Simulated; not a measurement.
Theory: DFT PBE, scalar-relativistic, plane waves, PAW. Each cell gets a short relaxation within its symmetry: 420 eV, a coarse mesh through Γ, smearing of 0.2 eV, at most 16 steps to 0.08 eV/Å and 0.8 GPa. No spin polarisation. Energies are free energies per atom, good to about 0.1 eV/atom between metallic cells, end volumes are rough, and groups of ends are read at 0.1 Å.

Two unrelaxed guesses for Na3ScTlP3:

A.

```cif
data_structure
_symmetry_space_group_name_H-M 'P4/mmm'
_symmetry_Int_Tables_number 123
_cell_length_a 3.8228
_cell_length_b 3.8228
_cell_length_c 10.9997
_cell_angle_alpha 90.000
_cell_angle_beta 90.000
_cell_angle_gamma 90.000
_cell_volume 160.74
loop_
_atom_site_label
_atom_site_type_symbol
_atom_site_symmetry_multiplicity
_atom_site_Wyckoff_symbol
_atom_site_fract_x
_atom_site_fract_y
_atom_site_fract_z
_atom_site_occupancy
Na1 Na 2 h 0.50000 0.50000 0.75442 1
Na2 Na 1 a 0.00000 0.00000 0.00000 1
Sc1 Sc 1 d 0.50000 0.50000 0.50000 1
Tl1 Tl 1 b 0.00000 0.00000 0.50000 1
P1 P 2 g 0.00000 0.00000 0.74999 1
P2 P 1 c 0.50000 0.50000 0.00000 1
```

B.

```cif
data_structure
_symmetry_space_group_name_H-M 'P4mm'
_symmetry_Int_Tables_number 99
_cell_length_a 4.6271
_cell_length_b 4.6271
_cell_length_c 8.5202
_cell_angle_alpha 90.000
_cell_angle_beta 90.000
_cell_angle_gamma 90.000
_cell_volume 182.42
loop_
_atom_site_label
_atom_site_type_symbol
_atom_site_symmetry_multiplicity
_atom_site_Wyckoff_symbol
_atom_site_fract_x
_atom_site_fract_y
_atom_site_fract_z
_atom_site_occupancy
Na1 Na 1 b 0.50000 0.50000 0.53720 1
Na2 Na 2 c 0.50000 0.00000 0.01342 1
Sc1 Sc 1 a 0.00000 0.00000 0.44058 1
Tl1 Tl 1 b 0.50000 0.50000 0.00414 1
P1 P 2 c 0.50000 0.00000 0.68144 1
P2 P 1 b 0.50000 0.50000 0.76133 1
```

Question: Compare their energies before and after the relaxation.

Answer: As given, A is lower by 0.81 eV/atom. Relaxed, B is lower by 0.31 eV/atom, so the order turns round. A goes from P4/mmm at 20.1 Å³/atom to P4/mmm at 26.4 Å³/atom and gains 0.34 eV/atom. B goes from P4mm at 22.8 Å³/atom to P4mm at 29.4 Å³/atom and gains 1.46 eV/atom. The closest pair in A goes from Na–P at 2.70 Å to Tl–P at 2.41 Å. The closest pair in B goes from Na–P at 1.91 Å to P–P at 2.50 Å. At the end: counting P atoms around Na, Sc and Tl (those within 1.25 times the shortest such distance or 1.15 times the sum of covalent radii; a plus sign parts nearer from farther groups; the shortest distance is added where it is long for a bond; a slash parts the counts of unlike sites), A has Na 4/1+4, Sc 8 from 3.7 Å, Tl 2 and B has Na 1+2/1+4, Sc 4, Tl 1+8 from 4.5 Å. The lowest end among all the guesses of this search lies 0.15 eV/atom under the better of the two.

Spin–orbit coupling, which can matter for Tl, is left out.

Of two of the runs behind this (PBE cell relaxation; inputs of 8 atoms), the shorter took 12 s of wall time and the longer 37 s, on one thread of AMD EPYC 9R45 (Zen 5). Launch command: `dft run input.yaml --threads 1 --pin off --max-ram 2560MiB --backend cpu --events-out ev --progress --plain --runs-dir out`. The hosts were shared with other jobs. The program was a development build.
